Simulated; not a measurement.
Method: DFT PBE, scalar-relativistic, plane waves, PAW. All cells share a 420 eV cutoff and Γ-centred k meshes spaced at most about 0.3 Å⁻¹ (about 0.25 or finer for metals, 2π included). No spin polarisation.

Each guess is relaxed in cell and atoms at zero pressure, on a coarse mesh first where it starts far from rest and then on a converged one. The steps can't lower the symmetry of the start, but it can rise. Energies are static (0 K, no zero-point motion).

Two unrelaxed guesses for Be₂TeSe₂:

A.

```cif
data_structure
_symmetry_space_group_name_H-M 'I4/mmm'
_symmetry_Int_Tables_number 139
_cell_length_a 4.2148
_cell_length_b 4.2148
_cell_length_c 11.6835
_cell_angle_alpha 90.000
_cell_angle_beta 90.000
_cell_angle_gamma 90.000
_cell_volume 207.55
loop_
_atom_site_label
_atom_site_type_symbol
_atom_site_symmetry_multiplicity
_atom_site_Wyckoff_symbol
_atom_site_fract_x
_atom_site_fract_y
_atom_site_fract_z
_atom_site_occupancy
Be1 Be 4 d 0.00000 0.50000 0.25000 1
Te1 Te 2 a 0.00000 0.00000 0.00000 1
Se1 Se 4 e 0.50000 0.50000 0.11446 1
```

B.

```cif
data_structure
_symmetry_space_group_name_H-M 'P-3m1'
_symmetry_Int_Tables_number 164
_cell_length_a 3.9642
_cell_length_b 3.9642
_cell_length_c 6.8600
_cell_angle_alpha 90.000
_cell_angle_beta 90.000
_cell_angle_gamma 120.000
_cell_volume 93.36
loop_
_atom_site_label
_atom_site_type_symbol
_atom_site_symmetry_multiplicity
_atom_site_Wyckoff_symbol
_atom_site_fract_x
_atom_site_fract_y
_atom_site_fract_z
_atom_site_occupancy
Be1 Be 2 d 0.66667 0.33333 0.26800 1
Te1 Te 1 a 0.00000 0.00000 0.00000 1
Se1 Se 2 d 0.33333 0.66667 0.37200 1
```

Problem. Do they relax into the same structure? If not, which is lower?

Solution. No. B ends lower, by 11 meV/atom. A: I4/mmm at 20.8 Å³/atom → I4/mmm at 28.2 Å³/atom; B: P-3m1 at 18.7 Å³/atom → P-3m1 at 26.7 Å³/atom. Counting Se or Te atoms around Be (for each partner element, those within 1.25 times its shortest distance or 1.15 times the sum of covalent radii, where it is the nearest in units of that sum or under 1.3), the end of A and the end of B both have Be 4. End of A. Conventional cell: a = 3.464 Å, c = 23.514 Å. Around Be lie 4 Se at 2.23 Å and 4 Be at 2.45 Å; around Te lie 4 Te at 3.46 Å; Se has 4 Be at 2.23 Å. End of B. Conventional cell: a = 3.540 Å, c = 12.299 Å. Be has 4 Se at 2.20–2.31 Å and 3 Be at 2.53 Å; around Te lie 6 Te at 3.54 Å; Se is surrounded by 4 Be at 2.20–2.31 Å.

Ends held by symmetry can be saddle points. For metals, differences of a few meV/atom aren't resolved. No dispersion correction is applied, so the spacing and binding between layers, chains or molecules are poorly described (P-3m1, I4/mmm), and this can change margins and order among such cells. Spin–orbit coupling, which can matter for Te, is left out.
